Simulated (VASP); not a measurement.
# Cu: band structure

Cu, Fm-3m (no. 225), 1 atom in the cell. PBEsol, DFT+U; PAW potentials Cu (PBE set).

What the run is for: bands; Route: KPOINTS_OPT.

## Input

INCAR:
```
GGA = PS ; LDAU = T
LDAUTYPE = 2 ; LDAUL = 2
LDAUU = 6 ; LDAUJ = 0
ISMEAR = 1 ; SIGMA = 0.05
LWAVE = F ; LCHARG = F
NBANDS = 30 ; PREC = Accurate
LASPH = T ; LREAL = F
ALGO = Normal ; EDIFF = 1E-7
NELM = 200 ; GGA_COMPAT = F
ENCUT = 590 ; LMAXMIX = 6
```

KPOINTS:
```
Automatic mesh
0
Gamma
  21 21 21
  0 0 0
```

KPOINTS_OPT:
```
path GXWKGLUWLK,UX
12
line-mode
reciprocal
 0.0000000000  0.0000000000  0.0000000000  G
 0.5000000000  0.0000000000  0.5000000000  X

 0.5000000000  0.0000000000  0.5000000000  X
 0.5000000000  0.2500000000  0.7500000000  W

 0.5000000000  0.2500000000  0.7500000000  W
 0.3750000000  0.3750000000  0.7500000000  K

 0.3750000000  0.3750000000  0.7500000000  K
 0.0000000000  0.0000000000  0.0000000000  G

 0.0000000000  0.0000000000  0.0000000000  G
 0.5000000000  0.5000000000  0.5000000000  L

 0.5000000000  0.5000000000  0.5000000000  L
 0.6250000000  0.2500000000  0.6250000000  U

 0.6250000000  0.2500000000  0.6250000000  U
 0.5000000000  0.2500000000  0.7500000000  W

 0.5000000000  0.2500000000  0.7500000000  W
 0.5000000000  0.5000000000  0.5000000000  L

 0.5000000000  0.5000000000  0.5000000000  L
 0.3750000000  0.3750000000  0.7500000000  K

 0.6250000000  0.2500000000  0.6250000000  U
 0.5000000000  0.0000000000  0.5000000000  X
```

POSCAR:
```
Cu
1.0
    0.0000000000      1.8075000000      1.8075000000
    1.8075000000      0.0000000000      1.8075000000
    1.8075000000      1.8075000000      0.0000000000
Cu
1
Direct
    0.0000000000      0.0000000000      0.0000000000
```

Commands:
```
cat potpaw_PBE.64/Cu/POTCAR > POTCAR
mpirun -np 1 vasp_std > vasp.out
```

## Result

- Smallest gap over path and mesh (eV): 0.000
- Fermi level (eV): 6.795

VASP 6.6.1 took 49 s on 1 core (Intel Xeon 6975P-C (Granite Rapids)), a shared host.
